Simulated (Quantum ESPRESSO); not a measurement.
# TePt (P1) in Quantum ESPRESSO: single point with PBE

Aim: the single point of TePt with PBE.

Everything below comes from runs of Quantum ESPRESSO 7.5. Logs are shortened: lines on timing, memory, paths and dates and some standing lists are left out, and cuts for length are marked.

### Step 1. The cell of the first run

The typed cell holds 2 atoms: a = 3.559 Å, b = 3.559 Å, c = 3.559 Å, α = 90.00°, β = 90.00°, γ = 90.00°.

The cell comes from a database or a generator and needn't be the stable form of this composition.

### Step 2. Single point, PBE (atoms moved at random, drawn with an rms of 0.05 Å)

Input file pw.in:

```
&CONTROL
  calculation = 'scf'
  prefix = 'pwscf'
  outdir = './tmp'
  pseudo_dir = './pseudo'
  tprnfor = .true.
  tstress = .true.
  disk_io = 'nowf'
/
&SYSTEM
  ibrav = 0
  nat = 2
  ntyp = 2
  ecutwfc = 55
  ecutrho = 440
  nbnd = 18
  occupations = 'smearing'
  smearing = 'fd'
  degauss = 0.00367493
/
&ELECTRONS
  conv_thr = 4d-10
  electron_maxstep = 120
  mixing_beta = 0.5
/
ATOMIC_SPECIES
Pt   195.0840 pt_pbe_v1.4.uspp.F.UPF
Te   127.6000 Te_pbe_v1.uspp.F.UPF
CELL_PARAMETERS angstrom
   3.5591902800    0.0000000000    0.0000000000
   0.0000000000    3.5591902800    0.0000000000
   0.0000000000    0.0000000000    3.5591902800
ATOMIC_POSITIONS crystal
Pt     0.0092470000    0.0019700000   -0.0026300000
Te     0.4883540000    0.5016270000    0.5002610000
K_POINTS automatic
8 8 8 0 0 0
```

Potentials or basis: SSSP 1.3 efficiency PBE.

Started as:

```sh
OMP_NUM_THREADS=1 pw.x -in pw.in > pw.out
```

pw.out:

```text
This program is part of the open-source Quantum ESPRESSO suite
     for quantum simulation of materials; please cite
[... 6 lines left out ...]
     --------------------
     sticks:   dense  smooth     PW     G-vecs:    dense   smooth      PW
     Sum        1581     793    241                47401    16831    2897

     Using Slab Decomposition

     bravais-lattice index     =            0
     lattice parameter (alat)  =       6.7259  a.u.
     unit-cell volume          =     304.2638 (a.u.)^3
     number of atoms/cell      =            2
     number of atomic types    =            2
     number of electrons       =        22.00
     number of Kohn-Sham states=           18
     kinetic-energy cutoff     =      55.0000  Ry
     charge density cutoff     =     440.0000  Ry
     scf convergence threshold =      4.0E-10
     mixing beta               =       0.5000
     number of iterations used =            8  plain     mixing
     Exchange-correlation= SLA  PW   PBE  PBE
                           (   1   4   3   4   0   0   0)

     celldm(1)=   6.725895  celldm(2)=   0.000000  celldm(3)=   0.000000
     celldm(4)=   0.000000  celldm(5)=   0.000000  celldm(6)=   0.000000

     crystal axes: (cart. coord. in units of alat)
               a(1) = (   1.000000   0.000000   0.000000 )
               a(2) = (   0.000000   1.000000   0.000000 )
               a(3) = (   0.000000   0.000000   1.000000 )

     reciprocal axes: (cart. coord. in units 2 pi/alat)
               b(1) = (  1.000000  0.000000  0.000000 )
               b(2) = (  0.000000  1.000000  0.000000 )
               b(3) = (  0.000000  0.000000  1.000000 )

     PseudoPot. # 1 for Pt read from file:
     pt_pbe_v1.4.uspp.F.UPF
     Pseudo is Ultrasoft + core correction, Zval = 16.0
     Generated by new atomic code, or converted to UPF format
     Using radial grid of  985 points,  6 beta functions with:
                l(1) =   0
                l(2) =   0
                l(3) =   1
                l(4) =   1
                l(5) =   2
                l(6) =   2
     Q(r) pseudized with  8 coefficients,  rinner =    1.300   1.300   1.300
                                                       1.300   1.300

     PseudoPot. # 2 for Te read from file:
     Te_pbe_v1.uspp.F.UPF
     Pseudo is Ultrasoft + core correction, Zval =  6.0
     Generated by new atomic code, or converted to UPF format
     Using radial grid of  891 points,  5 beta functions with:
                l(1) =   0
                l(2) =   0
                l(3) =   1
                l(4) =   1
                l(5) =   2
     Q(r) pseudized with  6 coefficients,  rinner =    1.800   1.800   1.800
                                                       1.800   1.800

     atomic species   valence    mass     pseudopotential
     Pt               16.00   195.08400     Pt( 1.00)
     Te                6.00   127.60000     Te( 1.00)

     No symmetry found

   Cartesian axes

     site n.     atom                  positions (alat units)
         1        Pt     tau(   1) = (   0.0092470   0.0019700  -0.0026300  )
         2        Te     tau(   2) = (   0.4883540   0.5016270   0.5002610  )

     number of k points=   260  Fermi-Dirac smearing, width (Ry)=  0.0037

     Number of k-points >= 100: set verbosity='high' to print them.

     Dense  grid:    47401 G-vectors     FFT dimensions: (  45,  45,  45)

     Smooth grid:    16831 G-vectors     FFT dimensions: (  32,  32,  32)

     Initial potential from superposition of free atoms

     starting charge      21.4998, renormalised to      22.0000

     negative rho (up, down):  1.887E-01 0.000E+00
     Starting wfcs are   16 randomized atomic wfcs +    2 random wfcs

     Self-consistent Calculation

     iteration #  1     ecut=    55.00 Ry     beta= 0.50
     Davidson diagonalization with overlap
     ethr =  1.00E-02,  avg # of iterations =  4.7

     negative rho (up, down):  1.749E-01 0.000E+00

     total energy              =    -236.38783889 Ry
     estimated scf accuracy    <       1.61606078 Ry

     iteration #  2     ecut=    55.00 Ry     beta= 0.50
     Davidson diagonalization with overlap
     ethr =  7.35E-03,  avg # of iterations =  2.0

     negative rho (up, down):  1.783E-01 0.000E+00

     total energy              =    -236.93696330 Ry
     estimated scf accuracy    <       1.85690969 Ry

     iteration #  3     ecut=    55.00 Ry     beta= 0.50
     Davidson diagonalization with overlap
     ethr =  7.35E-03,  avg # of iterations =  1.0

     negative rho (up, down):  1.772E-01 0.000E+00

     total energy              =    -237.14205146 Ry
     estimated scf accuracy    <       0.03831769 Ry

     iteration #  4     ecut=    55.00 Ry     beta= 0.50
     Davidson diagonalization with overlap
     ethr =  1.74E-04,  avg # of iterations =  2.9

     negative rho (up, down):  1.772E-01 0.000E+00

     total energy              =    -237.15396192 Ry
     estimated scf accuracy    <       0.02548681 Ry

     iteration #  5     ecut=    55.00 Ry     beta= 0.50
     Davidson diagonalization with overlap
     ethr =  1.16E-04,  avg # of iterations =  1.1

     negative rho (up, down):  1.776E-01 0.000E+00

     total energy              =    -237.15829283 Ry
     estimated scf accuracy    <       0.00005281 Ry

     iteration #  6     ecut=    55.00 Ry     beta= 0.50
     Davidson diagonalization with overlap
     ethr =  2.40E-07,  avg # of iterations =  4.9

     negative rho (up, down):  1.778E-01 0.000E+00

     total energy              =    -237.15816814 Ry
     estimated scf accuracy    <       0.00053809 Ry

     iteration #  7     ecut=    55.00 Ry     beta= 0.50
     Davidson diagonalization with overlap
     ethr =  2.40E-07,  avg # of iterations =  2.0

     negative rho (up, down):  1.778E-01 0.000E+00

     total energy              =    -237.15827451 Ry
     estimated scf accuracy    <       0.00001169 Ry

     iteration #  8     ecut=    55.00 Ry     beta= 0.50
     Davidson diagonalization with overlap
     ethr =  5.31E-08,  avg # of iterations =  1.0

     negative rho (up, down):  1.778E-01 0.000E+00

     total energy              =    -237.15827664 Ry
     estimated scf accuracy    <       0.00000003 Ry

     iteration #  9     ecut=    55.00 Ry     beta= 0.50
     Davidson diagonalization with overlap
     ethr =  1.56E-10,  avg # of iterations =  4.0

     negative rho (up, down):  1.778E-01 0.000E+00

     total energy              =    -237.15827668 Ry
     estimated scf accuracy    <       0.00000006 Ry

     iteration # 10     ecut=    55.00 Ry     beta= 0.50
     Davidson diagonalization with overlap
     ethr =  1.56E-10,  avg # of iterations =  1.0

     negative rho (up, down):  1.778E-01 0.000E+00

     total energy              =    -237.15827667 Ry
     estimated scf accuracy    <       0.00000002 Ry

     iteration # 11     ecut=    55.00 Ry     beta= 0.50
     Davidson diagonalization with overlap
     ethr =  7.23E-11,  avg # of iterations =  1.5

     negative rho (up, down):  1.778E-01 0.000E+00

     End of self-consistent calculation

     Number of k-points >= 100: set verbosity='high' to print the bands.

     the Fermi energy is    12.7498 ev

!    total energy              =    -237.15827668 Ry
     estimated scf accuracy    <          1.3E-11 Ry
     smearing contrib. (-TS)   =      -0.00052949 Ry
     internal energy E=F+TS    =    -237.15774718 Ry

     The total energy is F=E-TS. E is the sum of the following terms:
     one-electron contribution =     -66.08615694 Ry
     hartree contribution      =      46.21444951 Ry
     xc contribution           =     -71.24096124 Ry
     ewald contribution        =    -146.04507851 Ry

     convergence has been achieved in  11 iterations

     negative rho (up, down):  1.778E-01 0.000E+00

     Forces acting on atoms (cartesian axes, Ry/au):

     atom    1 type  1   force =     0.00301615    0.00004517   -0.00039326
     atom    2 type  2   force =    -0.00301615   -0.00004517    0.00039326

     Total force =     0.004302     Total SCF correction =     0.000000

     Computing stress (Cartesian axis) and pressure

     negative rho (up, down):  1.778E-01 0.000E+00
          total   stress  (Ry/bohr**3)                   (kbar)     P=      -95.25
  -0.00064823   0.00000011  -0.00000089          -95.36        0.02       -0.13
   0.00000011  -0.00064716  -0.00000001            0.02      -95.20       -0.00
  -0.00000089  -0.00000001  -0.00064719           -0.13       -0.00      -95.21

=------------------------------------------------------------------------------=
   JOB DONE.
=------------------------------------------------------------------------------=
```

It took 2 min on 1 thread of Arm Neoverse V1, shared host; peak memory 0.34 GiB.

Results:

```
Free energy            : -3226.7027 eV
Pressure               : -9.5 GPa
Largest force          : 0.078 eV/Å
Band gap on the k mesh : none (metal or under the smearing width)
```

Forces on the atoms (eV/Å):
```
Pt   0.078  0.001 -0.010
Te  -0.078 -0.001  0.010
```

Levels at points of the mesh, in eV from the Fermi level:
| k point | band 7 | band 8 | band 9 | band 10 | band 11 | band 12 | band 13 | band 14 | band 15 | band 16 |
| --- | --- | --- | --- | --- | --- | --- | --- | --- | --- | --- |
| (0.00, 0.00, 0.00) | -2.20 | -2.20 | -2.19 | -1.17 | -1.17 | -1.16 | -0.08 | 6.62 | 6.65 | 12.85 |
| (0.00, 0.00, -0.50) | -3.60 | -3.32 | -2.09 | -1.47 | 1.90 | 1.96 | 4.23 | 4.89 | 5.45 | 6.56 |
| (0.00, -0.50, -0.50) | -3.88 | -2.72 | -2.72 | -1.94 | -1.49 | -0.38 | 0.63 | 8.22 | 8.22 | 8.66 |
| (-0.50, -0.50, -0.50) | -5.84 | -1.45 | -1.45 | 0.82 | 0.82 | 0.91 | 1.32 | 1.44 | 1.45 | 1.71 |
| (-0.50, 0.00, 0.00) | -3.61 | -3.32 | -2.10 | -1.46 | 1.94 | 1.94 | 4.21 | 4.90 | 5.43 | 6.57 |
| (0.00, -0.50, 0.00) | -3.60 | -3.32 | -2.09 | -1.47 | 1.90 | 1.96 | 4.23 | 4.89 | 5.45 | 6.56 |
| (-0.50, 0.00, 0.50) | -3.86 | -2.75 | -2.73 | -1.92 | -1.49 | -0.37 | 0.62 | 8.16 | 8.22 | 8.75 |
| (-0.50, 0.50, 0.00) | -3.86 | -2.75 | -2.73 | -1.92 | -1.49 | -0.37 | 0.62 | 8.16 | 8.22 | 8.74 |

Spin-orbit coupling is left out, which matters for the levels of Pt, Te.
